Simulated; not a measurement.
System: H2Os (cadmium iodide prototype, strained and with displaced atoms), 3 atoms in the cell.

Theory: PBE with spin–orbit coupling, plane waves, PAW datasets (generated soft set 1) (development build).

Cutoff 420 eV; k-mesh 3×3×2 shifted by (0, 0, 0.5) steps; Fermi–Dirac smearing of 0.15 eV.

```
CELL_PARAMETERS angstrom
2.79502 -0.05888 0.02685
-1.44850 2.54264 0.03576
0.04384 0.09274 4.44261
ATOMIC_POSITIONS crystal
Os 0.55636 0.11614 0.27694
H 0.87681 0.78212 0.53445
H 0.19806 0.46672 0.02988
```

Task: Would the cell expand or shrink if it were free to relax?

Result: The pressure is -15.51 GPa, so at these settings the cell is stretched and would shrink.

Task: Which atom feels the largest force? Give all forces.

Result: H2, 0.978 eV/Å.

| atom | Fx (eV/Å) | Fy (eV/Å) | Fz (eV/Å) |
| --- | --- | --- | --- |
| Os1 | 0.025 | -0.050 | 0.299 |
| H2 | -0.117 | 0.006 | -0.971 |
| H3 | 0.092 | 0.044 | 0.672 |

The stress includes the program's correction for the finite plane-wave basis.

The k-mesh is coarse, so these values belong to this mesh and can lie far from the converged ones. The elements were drawn onto a prototype; most such cells aren't known phases.
